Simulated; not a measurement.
# RuN (F-43m): reference runs

How does RuN come out in PBE? The cell is run as given and disturbed.

Program: an electronic-structure code. These are calculated values, not measurements. Logs are shortened: lines on timing, memory, paths and dates and some standing lists are left out, and cuts for length are marked.

**1. Starting point**

The structure is cubic, space group F-43m (No. 216). The conventional cell has a = 4.895 Å, b = 4.895 Å, c = 4.895 Å, α = 90.00°, β = 90.00°, γ = 90.00°. Around Ru (site symmetry -43m) lie 4 N at 2.12 Å. Around N (site symmetry -43m) lie 4 Ru at 2.12 Å.

The cell comes from a database or a generator and needn't be the stable form of this composition.

**2. Single point, PBE**

Contents of input.yaml:

```yaml
crystal:
  lattice:
    - [0.0, 2.4474395, 2.4474395]
    - [2.4474395, 0.0, 2.4474395]
    - [2.4474395, 2.4474395, 0.0]
  atoms:
    - { symbol: Ru, position: [0.0, 0.0, 0.0] }
    - { symbol: "N", position: [0.25, 0.25, 0.25] }
hamiltonian:
  xc: pbe
  pseudopotentials: { kind: paw }
kpoints:
  mp_grid: { grid: [9, 9, 9] }
scf:
  occupations: { method: fermi_dirac, width: 0.05 }
output:
  forces: true
  stress: true
  eigenvalues: true
```

Potentials or basis: built-in PAW.

Started as:

```console
> dft run input.yaml --threads 2 --pin off --max-ram 5632MiB --backend cpu --events-out ev --progress --plain --runs-dir out
```

Output:

```text
Warning: RAYON_NUM_THREADS=2 ignored (pool sized by the plan → 2); use --threads N
Engine: dft, x86_64-unknown-linux-gnu
Pseudopotentials: kind: paw
Pseudopotential: Ru, paw, valence charge 16, recommended cutoff 420 eV (normal), Ru.paw
Pseudopotential: N, paw, valence charge 5, recommended cutoff 420 eV (normal), N.paw
Functional definition: PBE
  parameter kappa = 0.804
  parameter beta = 0.06672455060314922
  exchange = pbe_x(kappa = kappa, mu = beta*pi^2/3)
  correlation = pbe_c(beta = beta)
Crystal: 2 atoms, lattice volume = 29.320 Å³
Basis set: ecut = 420 eV, 537 PW (Γ), exchange–correlation on 48×48×48 points (8 copies of the dense FFT grid, shifted against one another)
Bands: 15, of which v1, the nominal top of the filled ones, is band 11 counted from 1 (10 counted from 0)
Symmetry: 24 space group operations
Space group: F-43m (ITA 216), of the structure as read, at distance tolerance 3.1e-5 Å
k-points: 35 of 729 (time reversal used)
Non-local potential: Ru, projectors of the file, l = 0: 3, l = 1: 2, l = 2: 2, l = 3: 1
Non-local potential: N, projectors of the file, l = 0: 2, l = 1: 2, l = 2: 1
PAW form: soft (Blöchl's): semilocal exchange-correlation on the pseudo side does not see the compensation charge
PAW one-centre angular grid: Ru, 590 points (default); XC on 64 Gauss nodes
PAW one-centre angular grid: N, 110 points (default); XC on 64 Gauss nodes
Initial density: superposition of atomic densities (neutral atoms: chi_scale 0, normalization atom), corrected by the library's trained network
Initial wavefunctions: pseudopotential atomic-orbital guess
Functional: x = pbe(κ = 0.804, μ = 0.2195149727645171), c = pbe(β = 0.06672455060314922)
SCF iter   1: F=—  HF=-6261.404570 eV  |F-HF|=—  |Δ(HF+E_count)|=         —  Δρ=9.55e-3  dr2=3.07e-2  ethr=1.77e-3  ⟨swp⟩=5.7  Hψ=2800  notcnv=0
preconditioner: auto → LDOS  [insulator: Δε(μ)=0.118 eV  Ē_g=9.326 eV  σ=0.050 eV  W_gap=0.52  n_scr=14 (ndim 8)  ℏωp=24.7 eV  f_vac=0.016  D(μ)=0.94/eV (n_scr^D=8)  ε∞_Penn≈8.0  β→1.0]
SCF iter   2: F=—  HF=-6261.403877 eV  |F-HF|=—  |Δ(HF+E_count)|=   6.93e-4  Δρ=6.46e-3  dr2=1.48e-2  ethr=1.46e-4  ⟨swp⟩=2.6  Hψ=1305  notcnv=0  defer=8
SCF iter   3: F=—  HF=-6261.401715 eV  |F-HF|=—  |Δ(HF+E_count)|=   2.16e-3  Δρ=6.75e-4  dr2=1.61e-4  ethr=7.04e-5  ⟨swp⟩=2.7  Hψ=751  notcnv=0  defer=8
SCF iter   4: F=—  HF=-6261.401741 eV  |F-HF|=—  |Δ(HF+E_count)|=   2.62e-5  Δρ=1.86e-4  dr2=7.13e-6  ethr=7.65e-7  ⟨swp⟩=2.0  Hψ=711  notcnv=0  defer=8
SCF iter   5: F=—  HF=-6261.401736 eV  |F-HF|=—  |Δ(HF+E_count)|=   5.26e-6  Δρ=4.66e-5  dr2=6.12e-7  ethr=3.40e-8  ⟨swp⟩=2.0  Hψ=880  notcnv=0  defer=8
SCF iter   6: F=-6261.401736 eV  HF=-6261.401736 eV  |F-HF|=1.70e-8  |Δ(HF+E_count)|=   1.14e-7  Δρ=1.13e-5  dr2=3.87e-8  ethr=4.76e-10  ⟨swp⟩=6.0  Hψ=2409  notcnv=0
SCF 1 converged in 6 iterations: F = -6261.401736 eV  dr2 = 3.87e-8
SCF converged after 6 iterations
Free energy (F): -6261.401736 eV
Harris-Foulkes:  -6261.401736 eV  (|F-HF|=1.70e-8)
Internal energy: -6261.393053 eV  (E = F + TS)
E sigma→0 (E₀):  -6261.397394 eV
Entropy (-TS):   -0.008683 eV (-4.341 meV/atom)
Fermi energy:    11.995742 eV
--- Per-component energies (eV) ---
  E_band       = -214.472344
  E_kinetic    = 631.924895
  E_local      = -2046.487663  (includes V_loc(G=0)·N_el)
  E_nonlocal   = 390.631815
  E_hartree    = 678.937934
  E_xc         = -245.140605
  E_vxc        = -308.155501  (∫ρ·V_xc dr)
  E_paw        = -3587.515887  (= ΣΔE_a)
  E_vpaw       = -240.253191  (= ΣTr[D̂ρ^β])
  E_aug_tail   = -0.000089  (compensation charges beyond the density's cutoff)
  E_ewald      = -2083.743453
  E_smearing   = -0.008683  (= −TS)
  E_closure    = 0.000000  (closes the sum)
  Σ components = -6261.401736   (vs F -6261.401736, Δ=0.00e0)
--- Forces (eV/Å), atoms counted from 1 ---
  atom   1  Ru     0.00000000    -0.00000000     0.00000000
  atom   2  N      0.00000000     0.00000000     0.00000000
  max |Σ_I F_I| component: 2.59e-16 eV/Å
--- Stress (GPa, compression-positive) ---
      -34.502287       0.000000       0.000000
       -0.000000     -34.502287      -0.000000
        0.000000      -0.000000     -34.502287
  P = ⅓ Tr σ = -34.5023 GPa (-345.023 kbar)
--- Band table (eV; the first three rows and the last of 35) ---
  k-point 0: bands = ["-60.8518", "-30.8033", "-30.8033", "-30.8033", "-3.2296", "6.6282", "6.6282", "6.6282", "10.8064", "10.8064", "13.1394", "15.3994", "15.3994", "15.3994", "25.4221"]
  k-point 1: bands = ["-60.8511", "-30.8133", "-30.8049", "-30.8049", "-3.1495", "6.5357", "6.6996", "6.6996", "10.7670", "10.7670", "13.5446", "15.1211", "15.3288", "15.3288", "24.1366"]
  k-point 2: bands = ["-60.8494", "-30.8382", "-30.8087", "-30.8087", "-2.9499", "6.4371", "6.8700", "6.8700", "10.7385", "10.7385", "13.6339", "15.0655", "15.0655", "15.2991", "22.1206"]
  k-point 34: bands = ["-60.8441", "-30.8692", "-30.8511", "-30.8329", "-2.3929", "6.6629", "7.5483", "8.2327", "10.0932", "10.7722", "11.7552", "12.4935", "13.8008", "20.3595", "21.9763"]
```

Wall time 2 s (2 threads of Intel Xeon at 2.50GHz (Skylake/Cascade Lake), shared host); peak memory 0.32 GiB.

What came out:

```
Free energy            : -6261.4017 eV
Pressure               : -34.5 GPa
Band gap on the k mesh : none (metal or under the smearing width)
```

Caveat: the pressure on the cell as given is tens of GPa; the pressure holds a Pulay correction of +0.3 GPa for the finite cutoff.

**3. Single point, PBE (atoms moved at random, drawn with an rms of 0.05 Å)**

input.yaml, as its differences from that of step 2:

```diff
@@ -6,4 +6,4 @@
   atoms:
-    - { symbol: Ru, position: [0.0, 0.0, 0.0] }
-    - { symbol: "N", position: [0.25, 0.25, 0.25] }
+    - { symbol: Ru, position: [0.003038, -0.000385, 0.001799] }
+    - { symbol: "N", position: [0.240987, 0.240184, 0.269694] }
 hamiltonian:
@@ -19 +19,5 @@
   eigenvalues: true
+  write_density: true
+  write_potential: true
+  elf: true
+  volumetric_format: npy
```

Potentials or basis: built-in PAW.

Started as:

```console
> dft run input.yaml --threads 2 --pin off --max-ram 5632MiB --backend cpu --events-out ev --progress --plain --runs-dir out
```

Output:

```text
Warning: RAYON_NUM_THREADS=2 ignored (pool sized by the plan → 2); use --threads N
[... 9 set-up lines as earlier in the session ...]
Crystal: 2 atoms, lattice volume = 29.320 Å³
Basis set: ecut = 420 eV, 537 PW (Γ), exchange–correlation on 48×48×48 points (8 copies of the dense FFT grid, shifted against one another)
Bands: 15, of which v1, the nominal top of the filled ones, is band 11 counted from 1 (10 counted from 0)
Symmetry: 1 space group operations
Space group: P1 (ITA 1), of the structure as read, at distance tolerance 3.1e-5 Å
k-points: 365 of 729 (time reversal used)
[... 1 set-up line as earlier in the session ...]
[... 31 lines left out ...]
  E_paw        = -3587.521931  (= ΣΔE_a)
  E_vpaw       = -240.259683  (= ΣTr[D̂ρ^β])
  E_aug_tail   = -0.000089  (compensation charges beyond the density's cutoff)
  E_ewald      = -2083.454338
  E_smearing   = -0.009275  (= −TS)
  E_closure    = 0.000000  (closes the sum)
  Σ components = -6261.392187   (vs F -6261.392187, Δ=0.00e0)
--- Forces (eV/Å), atoms counted from 1 ---
  atom   1  Ru     0.12518728     0.09164811    -0.29210247
  atom   2  N     -0.12518582    -0.09164657     0.29210101
  max |Σ_I F_I| component: 1.55e-6 eV/Å
--- Stress (GPa, compression-positive) ---
      -34.318933      -0.276662      -0.006568
       -0.276662     -34.337970       0.057015
       -0.006569       0.057015     -34.116151
  P = ⅓ Tr σ = -34.2577 GPa (-342.577 kbar)
--- Band table (eV; the first three rows and the last of 365) ---
  k-point 0: bands = ["-60.8547", "-30.8637", "-30.7949", "-30.7614", "-3.2367", "6.4801", "6.6398", "6.7543", "10.8007", "10.8089", "13.1231", "15.2062", "15.3910", "15.6240", "25.3629"]
  k-point 1: bands = ["-60.8540", "-30.8735", "-30.7970", "-30.7629", "-3.1530", "6.4029", "6.7236", "6.8309", "10.7531", "10.7575", "13.4866", "15.1450", "15.2794", "15.3650", "24.1066"]
  k-point 2: bands = ["-60.8522", "-30.8984", "-30.8017", "-30.7668", "-2.9439", "6.3314", "6.9391", "7.0133", "10.6986", "10.7130", "13.5363", "14.8933", "14.9588", "15.4746", "22.1440"]
  k-point 364: bands = ["-60.8486", "-30.8873", "-30.8466", "-30.7992", "-2.5703", "6.9063", "7.0260", "7.1568", "11.0183", "11.0721", "11.5609", "13.9362", "14.2184", "18.3678", "19.8364"]
```

v_z.tsv:

```text
# z_ang	v_es[eV]	v_tot[eV]
# format = dft-planar-average/11
# xc	pbe
# density_cutoff_ev	1680
# datasets	Ru=:simpson_from_first_knot:soft	N=:simpson_from_first_knot:soft
# lattice	0.000000000	2.447439500	2.447439500
# lattice	2.447439500	0.000000000	2.447439500
# lattice	2.447439500	2.447439500	0.000000000
# sites	2
# site	44	0.003460679	0.011838265	0.006493057
# site	7	1.247895557	1.249860851	1.177636912
0.000000	-4.968123e0	-1.845926e1
0.144217	-5.111347e0	-1.898547e1
0.288434	-4.713152e0	-1.884058e1
0.432650	-3.811738e0	-1.798052e1
0.576867	-2.428506e0	-1.639512e1
0.721084	-6.049106e-1	-1.412038e1
[... 16 lines left out ...]
3.172769	-2.356030e0	-1.485417e1
3.316985	-4.103273e0	-1.714363e1
```

Run time: 17 s. Hardware: 2 threads of Intel Xeon at 2.50GHz (Skylake/Cascade Lake), shared host; peak memory 0.49 GiB.

Results:

| Quantity | Value |
| --- | --- |
| Free energy | -6261.3922 eV |
| Pressure | -34.3 GPa |
| Largest force | 0.331 eV/Å |
| Band gap on the k mesh | none (metal or under the smearing width) |

Forces in eV/Å, atoms in the order of the input:
```
Ru   0.125  0.092 -0.292
N   -0.125 -0.092  0.292
```

Stress tensor (GPa, compression positive):
```
-34.32  -0.28  -0.01
 -0.28 -34.34   0.06
 -0.01   0.06 -34.12
```

Levels at points of the mesh, in eV from the Fermi level:
| k point | band 7 | band 8 | band 9 | band 10 | band 11 | band 12 | band 13 | band 14 | band 15 |
| --- | --- | --- | --- | --- | --- | --- | --- | --- | --- |
| (0.00, 0.00, 0.00) | -5.35 | -5.23 | -1.19 | -1.18 | 1.14 | 3.22 | 3.40 | 3.64 | 13.38 |

Caveat: the cell as given lies far from equilibrium; the pressure holds a Pulay correction of +0.3 GPa for the finite cutoff.
